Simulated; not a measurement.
Which arrangement of a defect in bixbyite In2O3 is lowest?

Calculated with an electronic-structure code (density functional theory, PAW, plane waves); no spin–orbit coupling unless a column names it. Supercell In30Cu2O48, charge 0, a = 10.161 Å, b = 10.161 Å, c = 10.161 Å, α = 90.00°, β = 90.00°, γ = 90.00°, the single k point (¼, ¼, ¼) without its symmetry partners. All starts hold the same atoms, so total energies compare directly. Each was relaxed with PBEsol in a fixed cell; other functionals are single points on PBEsol atoms.

Starts (places in fractions of the cell):
- start 1: Cu started on an In site and Cu started on an In site, 8.80 Å apart on the ideal sites at (0.534, 0.500, 0.250; 0.034, 0.000, 0.750)
- start 2: Cu started on an In site and Cu started on an In site, 3.36 Å apart on the ideal sites at (0.534, 0.500, 0.250; 0.750, 0.250, 0.250)
- start 3: Cu started on an In site and Cu started on an In site, 3.37 Å apart on the ideal sites at (0.534, 0.500, 0.250; 0.500, 0.250, 0.034)
- start 4: Cu started on an In site and Cu started on an In site, 3.84 Å apart on the ideal sites at (0.534, 0.500, 0.250; 0.250, 0.250, 0.250)

Problem. Which start is likely to end lowest, and by about how much?

Solution. PBEsol: start 2, by 0.07 eV over the next; r²SCAN: start 2, by 0.08 eV over the next; HSE06: start 3, by 0.00 eV over the next of those run.

```tsv
start	PBEsol energy above the lowest (eV)	r²SCAN energy above the lowest (eV)	HSE06 energy above the lowest (eV)	moment (μB; PBEsol, HSE06)	nearest atoms at the end (Å)
start 1	0.24	0.26	–	4.0; –	O 2.04, O 2.04, O 2.09, O 2.09
start 2	0.00	0.00	–	4.0; –	O 2.03, O 2.06, O 2.07, O 2.08
start 3	0.16	0.22	0.00	2.0; 2.0	O 1.88, O 1.89, O 1.99, O 2.03
start 4	0.07	0.08	0.00	4.0; 2.0 (absolute 3.6)	O 2.03, O 2.07, O 2.07, O 2.10
```

The functionals didn't all run on the same starts, so their winners can't be compared. The two lowest structures lie within 0.01 eV by HSE06, inside the errors of such a cell. The ends differ in spin, and semilocal functionals are unreliable for the order of spin states.

Nearest atoms count from the first placed atom, else from the first vacant site. Each end is a point of small forces, not tested as a minimum, and a lower structure may exist that no start reached.

Wall-clock times with 80 atoms in the input: r2SCAN single point (4 runs), 6.2 to 6.6 s each; PBEsol relaxation (4 runs), 5.7 to 13 s each; HSE06 single point (2 runs), 64 to 72 s each. They ran on one NVIDIA GB200 GPU, with 8 threads of Arm Neoverse V2. Launch command: `dft run in.yaml --threads 8 --pin off --max-ram 118750MiB --runs-dir r --events-out ev --progress --plain --backend cuda --devices 0, --max-vram 170GiB`. Each time covers all that its run computed. The hosts were shared, and the program was a development build.
